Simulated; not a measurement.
Method: DFT PBE, scalar-relativistic, plane waves, PAW. Settings: cutoff 420 eV, Γ-centred meshes spaced at most about 0.3 Å⁻¹, and about 0.25 Å⁻¹ or finer for metals (2π included), Gaussian smearing. No spin polarisation.

These are static total energies at zero pressure.

Question: Order these relaxed structures of Al2BAs2 by energy, lowest first, with the energy over the lowest of them.
1.

```
CELL_PARAMETERS angstrom
-2.60747 2.60747 3.39804
2.60747 -2.60747 3.39804
2.60747 2.60747 -3.39804
ATOMIC_POSITIONS crystal
Al 0.80788 0.80788 0.00000
Al 0.19212 0.19212 0.00000
B 0.50000 0.50000 0.00000
As 0.75000 0.25000 0.50000
As 0.25000 0.75000 0.50000
```

2.

```
CELL_PARAMETERS angstrom
3.01207 0.00000 0.00000
-1.50603 2.60853 0.00000
0.00000 0.00000 10.98086
ATOMIC_POSITIONS crystal
Al 0.33333 0.66667 0.12433
Al 0.66667 0.33333 0.87567
B 0.00000 0.00000 0.00000
As 0.33333 0.66667 0.68202
As 0.66667 0.33333 0.31798
```

Answer: 2 (0 meV/atom), 1 (414 meV/atom). Forms: cell 2 P-3m1; cell 1 I4/mmm. Counting As or B atoms around Al (for each partner element, those within 1.25 times its shortest distance or 1.15 times the sum of covalent radii, where it is the nearest in units of that sum or under 1.3): cell 2 has Al 6; cell 1 has Al 5. Both come from invented guesses. Even the lowest of the cells shown lies +0.24 eV/atom against the elements.

No dispersion correction is applied, so the spacing and binding between layers, chains or molecules are poorly described (P-3m1), and this can change margins and order among such cells. In P-3m1, I4/mmm an odd number of electrons in the primitive cell allows no gap without spin; a larger cell or a magnetic state could open one. Cells relaxed within their symmetry can be saddle points. Some candidate types were left out of the draw beforehand, so a known form may be missing.
